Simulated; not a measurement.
**Two states of VF$_{2}$**

```
V F
1.0
     4.74814    0.00000    0.00000
     0.00000    4.74814    0.00000
     0.00000    0.00000    3.34752
V F
2 4
Direct
  0.00000 0.00000 0.00000
  0.50000 0.50000 0.50000
  0.30100 0.30100 0.00000
  0.19900 0.80100 0.50000
  0.69900 0.69900 0.00000
  0.80100 0.19900 0.50000
```

Level: r2SCAN; 500 eV; 5×5×7 Γ-centred mesh; fermi-dirac occupations (width 0.1 eV); the program, fixed geometry.

State A: V1 up, V2 up (collinear spin). State B: V1 up, V2 down (collinear spin).

**Question.** Which state is lower, and how do they differ?

**Answer.** They are level within 1 meV an atom.

| state | free energy (meV/atom) | largest moment in a small sphere (μB) | net moment (μB/cell) | gap on mesh (eV) | pressure (GPa) | largest force (eV/Å) |
| --- | --- | --- | --- | --- | --- | --- |
| A | 0.0 | 2.23 | 6.00 | 1.43 | -2.0 | 0.70 |
| B | 0.9 | 2.21 | 0.00 | 2.03 | -2.1 | 0.72 |

Origin: a known structure type with other elements, at an estimated volume, so it need not be a known compound. Caveats: an odd or shifted mesh can miss the band edges, so this level's true gap may be smaller.

Of two timed runs behind this (inputs of 6 atoms), the shorter took 66 s of wall time and the longer 67 s, on one thread (processor not recorded). The program was a development build.
